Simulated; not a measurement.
# Structure search for Tb₄WO

Method: DFT PBE, scalar-relativistic, plane waves, PAW, and for the lanthanide a 4f-in-core norm-conserving potential. Settings: cutoff 690 eV, Γ-centred meshes spaced at most about 0.3 Å⁻¹, and about 0.25 Å⁻¹ or finer for metals (2π included), Gaussian smearing. Spin is collinear in cells that carry moments; the others ran without spin or lost their moments.

Formation energies are uncorrected and refer to the elements' standard structures at the same level (O₂ as a molecule).

Temperature and zero-point effects are left out. Larger cells and other orderings weren't all tried, so the list isn't exhaustive. These runs have no spin–orbit coupling, which can matter for W. A magnetic state wasn't ruled out in cells without spin, among them R-3m. The magnetic state reached may not be the lowest.

Invented guesses were relaxed alike, and ends that match in structure, energy and magnetic state were merged. ΔE counts from the first row. Coordination counts Tb or W atoms around O (for each partner element, those within 1.25 times its shortest distance or 1.15 times the sum of covalent radii, where it is the nearest in units of that sum or under 1.3). The ends were matched against large subsets of the Crystallography Open Database and the Materials Project, so a missing match doesn't prove that a structure is unreported.

```csv
#,reached from,type and space group,atoms,Å³/atom,coordination,ΔE (meV/atom),gap on mesh (eV),moments,in databases
1,ZrTaTe4 type (P-3m1),P-3m1 (No. 164),6,23.2,O 6,0,0.00,"parallel, 0.7 μB",no match
2,NbWSe4 type (P-6m2),P-6m2 (No. 187),6,23.1,O 6,103,0.00,"parallel, 0.9 μB",no match
3,AsPRh4 type (R-3m),R-3m (No. 166),6,24.2,O 2,180,0.00,none,no match
```

The lowest: Space group P-3m1 (No. 164), trigonal, a = 3.440 Å, c = 13.597 Å. Around Tb on its first site lie 3 O at 2.42 Å, 9 Tb at 3.41–3.44 Å and 3 Tb at 3.73 Å; around Tb on its second site lie 3 W at 3.00 Å, 6 Tb at 3.44 Å and 3 Tb at 3.73 Å; W is surrounded by 6 Tb at 3.00 Å and 6 W at 3.44 Å; O is surrounded by 6 Tb at 2.42 Å. Its energy over the elements is −0.51 eV/atom. Whether it is stable depends on the other phases of the system, which aren't compared here. An observed structure of this formula, if there is one, may be missing.

```
Tb W O
1.0
     3.43951    0.00000    0.00000
    -1.71975    2.97870    0.00000
     0.00000    0.00000   13.59652
Tb W O
4 1 1
Cartesian
  0.0000 1.9858 12.2084
  0.0000 1.9858 4.5461
  1.7198 0.9929 9.0504
  1.7198 0.9929 1.3881
  0.0000 0.0000 6.7983
  0.0000 0.0000 0.0000
```

The second: Space group P-6m2 (No. 187), hexagonal, a = 3.386 Å, c = 13.984 Å. Around Tb on its first site lie 3 O at 2.52 Å, 1 Tb at 3.17 Å, 6 Tb at 3.39 Å and 3 Tb at 3.69 Å; around Tb on its second site lie 3 W at 3.01 Å, 6 Tb at 3.39 Å and 3 Tb at 3.69 Å; W has 6 Tb at 3.01 Å and 6 W at 3.39 Å; O has 6 Tb at 2.52 Å. Counting Tb or W atoms around O, the first and the second both have O 6. Cells relaxed within their symmetry can be saddle points.

```cif
data_structure
_symmetry_space_group_name_H-M 'P 1'
_symmetry_Int_Tables_number 1
_cell_length_a 3.3864
_cell_length_b 3.3864
_cell_length_c 13.9844
_cell_angle_alpha 90.000
_cell_angle_beta 90.000
_cell_angle_gamma 120.000
_cell_volume 138.88
loop_
_atom_site_label
_atom_site_type_symbol
_atom_site_fract_x
_atom_site_fract_y
_atom_site_fract_z
_atom_site_occupancy
Tb1 Tb 0.66667 0.33333 0.61340 1
Tb2 Tb 0.00000 0.00000 0.83679 1
Tb3 Tb 0.00000 0.00000 0.16321 1
Tb4 Tb 0.66667 0.33333 0.38660 1
W1 W 0.66667 0.33333 0.00000 1
O1 O 0.00000 0.00000 0.50000 1
```

Some candidate types were left out of the draw beforehand, so a known form may be missing.

The lanthanide is trivalent by construction, without f bands, f moments or other valences. The reference runs of the other elements, and any phases without the lanthanide, used 420 eV, which shifts energies against them by under 10 meV/atom. The lanthanide's reference is the lowest of its hcp, dhcp and fcc cells.
